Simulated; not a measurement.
# InCl (zincblende type): a single-point run

The task is a single-point run on InCl (zincblende type). The structure is shown as the input types it.

Computed with an electronic-structure code (DFT, PBEsol, PAW with the program's default frozen-core files, scalar-relativistic, unless a step's input says otherwise).

### Step 1. The starting structure

It takes space group F-43m (No. 216, cubic). Conventional cell: a = 5.535 Å, b = 5.535 Å, c = 5.535 Å, α = 90.00°, β = 90.00°, γ = 90.00°. In (site symmetry -43m) has 4 Cl at 2.40 Å in its first shell of neighbours. Cl (site symmetry -43m) has 4 In at 2.40 Å in its first shell of neighbours.

Structure file:

```
In Cl
1.0
     0.00000    2.76727    2.76727
     2.76727    0.00000    2.76727
     2.76727    2.76727    0.00000
In Cl
1 1
Direct
  0.00000 0.00000 0.00000
  0.25000 0.25000 0.25000
```

### Step 2. Running it

File input.yaml:

```yaml
crystal:
  lattice:
    - [0.0, 2.7672695711, 2.7672695711]
    - [2.7672695711, 0.0, 2.7672695711]
    - [2.7672695711, 2.7672695711, 0.0]
  atoms:
    - { symbol: In, position: [0.0, 0.0, 0.0] }
    - { symbol: Cl, position: [0.25, 0.25, 0.25] }
kpoints:
  mp_grid: { grid: [13, 13, 13] }
scf:
  occupations: { method: methfessel_paxton, width: 2.0 }
  max_iter: 100
hamiltonian:
  xc: pbesol
  pseudopotentials: { kind: paw }
output:
  forces: true
  stress: true
  eigenvalues: true
  populations: true
```

The run is started by

```sh
dft run input.yaml --threads 1 --pin off --max-ram 2048MiB --backend cpu --events-out ev --progress --plain --runs-dir out
```

Log (excerpt; [...] marks lines left out):

```text
band count auto-derived: 18 (N_el = 20.0; filled up to band 10; 14 by the electrons, moments and atoms)
[...]
Pseudopotentials: kind: paw
Pseudopotential: In, paw, valence charge 13, recommended cutoff 420 eV (normal)
Pseudopotential: Cl, paw, valence charge 7, recommended cutoff 420 eV (normal)
Functional definition: PBEsol
[...]
Crystal: 2 atoms, lattice volume = 42.382 Å³
Basis set: ecut = 420 eV, 869 PW (Γ), exchange–correlation on 54×54×54 points (8 copies of the dense FFT grid, shifted against one another)
Bands: 18, of which v1, the nominal top of the filled ones, is band 10 counted from 1 (9 counted from 0)
Symmetry: 24 space group operations
Space group: F-43m (ITA 216), of the structure as read, at distance tolerance 3.5e-5 Å
k-points: 84 of 2197 (time reversal used)
[...]
SCF iter   1: F=—  HF=-6584.278458 eV  |F-HF|=—  |Δ(HF+E_count)|=         —  Δρ=8.19e-3  dr2=3.67e-2  ethr=1.77e-3  ⟨swp⟩=5.2  Hψ=7674  notcnv=0
[...]
SCF iter   7: F=-6584.266369 eV  HF=-6584.266369 eV  |F-HF|=5.90e-9  |Δ(HF+E_count)|=   2.29e-8  S|Δr|=    0.00e0  Δρ=5.27e-6  dr2=1.06e-8  ethr=5.00e-10  ⟨swp⟩=5.6  Hψ=6863  notcnv=0
[...]
SCF converged after 7 iterations
Stability not checked: this state was not tested for a lower state beside it, because cold or Methfessel-Paxton smearing, or corrected tetrahedra, fill the levels in a way that the test cannot read (fill_not_monotonic; see scf.lower_state_search)
Free energy (F): -6584.266369 eV
[...]
E sigma→0 (E₀):  -6584.247652 eV
Entropy (-TS):   -0.074867 eV (-37.433 meV/atom)
Fermi energy:    11.156853 eV
[...]
--- Forces (eV/Å), atoms counted from 1 ---
  atom   1  In    -0.00000000    -0.00000000    -0.00000000
  atom   2  Cl     0.00000000    -0.00000000    -0.00000000
[...]
--- Stress (GPa, compression-positive) ---
       39.352275       0.000000       0.000000
        0.000000      39.352275       0.000000
        0.000000       0.000000      39.352275
  P = ⅓ Tr σ = 39.3523 GPa (393.523 kbar)
--- Band table (eV; the first three rows and the last of 84) ---
  k-point 0: bands = ["-8.8138", "-5.0055", "-5.0055", "-5.0055", "-4.6390", "-4.6390", "4.9048", "4.9048", "4.9048", "6.6931", "13.4049", "13.4049", "13.4049", "18.7715", "18.7715", "18.9439", "20.9843", "20.9843"]
[...]
--- Löwdin populations: 2 sites ---
  site symbol       q [e]
     0     In     12.9095
     1     Cl      6.9471
  spilling = 0.007168 (of n_electrons = 20.000000)
```

Run time: 9.1 s. Hardware: 1 thread of Arm Neoverse V1, shared host; peak memory 0.35 GiB.

### Step 3. Checking the result

This run ends as converged. It gives a pressure of 39 GPa, which is large; a structure far from rest gives such values too, whatever the setting.

The suspect setting: scf.occupations.method is methfessel_paxton; scf.occupations.width is 2.0. Occupations are smeared over electronvolts, wider than many features of the bands.

Run again and compare: set scf.occupations.method to fermi_dirac and scf.occupations.width to 0.1.

### Step 4. A check with that setting changed

Other changes include scf.max_iter.

input.yaml: that of step 2 with these lines changed.

```diff
@@ -11,4 +11,3 @@
 scf:
-  occupations: { method: methfessel_paxton, width: 2.0 }
-  max_iter: 100
+  occupations: { method: fermi_dirac, width: 0.1 }
 hamiltonian:
```

The run is started by

```sh
dft run input.yaml --threads 1 --pin off --max-ram 2048MiB --backend cpu --events-out ev --progress --plain --runs-dir out
```

From the output:

```text
[...]
Basis set: ecut = 420 eV, 869 PW (Γ), exchange–correlation on 54×54×54 points (8 copies of the dense FFT grid, shifted against one another)
[...]
k-points: 84 of 2197 (time reversal used)
[...]
SCF iter   1: F=—  HF=-6584.265740 eV  |F-HF|=—  |Δ(HF+E_count)|=         —  Δρ=8.54e-3  dr2=3.55e-2  ethr=1.77e-3  ⟨swp⟩=5.3  Hψ=6593  notcnv=0
preconditioner: auto → Kerker (q_TF=auto, 2.407 Å⁻¹)  [metal: Δε(μ)=0.041 eV  Ē_g=15.856 eV  σ=0.100 eV  W_gap=0.10  n_scr=14 (ndim 8)  ℏωp=25.5 eV  f_vac=0.007  D(μ)=0.95/eV (n_scr^D=8)]
SCF iter   2: F=—  HF=-6584.257696 eV  |F-HF|=—  |Δ(HF+E_count)|=   8.04e-3  Δρ=4.64e-3  dr2=9.64e-3  ethr=1.77e-4  ⟨swp⟩=1.0  Hψ=1852  notcnv=0
[...]
SCF iter   6: F=—  HF=-6584.255074 eV  |F-HF|=—  |Δ(HF+E_count)|=   1.03e-6  Δρ=1.95e-5  dr2=2.59e-7  ethr=1.26e-8  ⟨swp⟩=2.0  Hψ=1315  notcnv=0
SCF iter   7: F=-6584.255074 eV  HF=-6584.255074 eV  |F-HF|=1.04e-9  |Δ(HF+E_count)|=   2.26e-8  Δρ=3.25e-6  dr2=4.43e-9  ethr=5.00e-10  ⟨swp⟩=4.8  Hψ=5300  notcnv=0
[...]
SCF converged after 7 iterations
Free energy (F): -6584.255074 eV
[...]
E sigma→0 (E₀):  -6584.239253 eV
[...]
Fermi energy:    11.028892 eV
[...]
  P = ⅓ Tr σ = 40.3072 GPa (403.072 kbar)
[...]
```

Run time: 7.5 s. Hardware: 1 thread of Arm Neoverse V1, shared host; peak memory 0.35 GiB.

| run | ending | energy change | pressure (GPa) | gap (eV) | force (eV/Å) | cycles | time |
| --- | --- | --- | --- | --- | --- | --- | --- |
| first try | converged | -4.2 meV/atom (σ→0) | 39.4 | 0.00 | 0.00 | 7 | 9.1 s |
| second try | converged | 0 | 40.3 | 0.00 | 0.00 | 7 | 7.5 s |

### Step 5. Summary of results

| quantity | value |
| --- | --- |
| first try | converged, 7 SCF cycles |
| fault in the input | smearing far too wide |
| second try | converged, 7 SCF cycles |
| energy (zero set by the potentials) | -6584.2551 eV |
| pressure | 40.31 GPa |
| gap on the mesh | none (metal on this mesh) |
| largest force | 0.000 eV/Å |

What this shows: Both runs converge, but the first lies -4.2 meV/atom from the second (σ→0 energies, a poor extrapolation at such a width); in the second, the pressure goes from 39.4 to 40.3 GPa. The second, on usual settings, is the one to trust of the two, though its own convergence isn't tested here. The structure is not at rest: the sound run finds 40 GPa, so these are no properties of the relaxed crystal. 
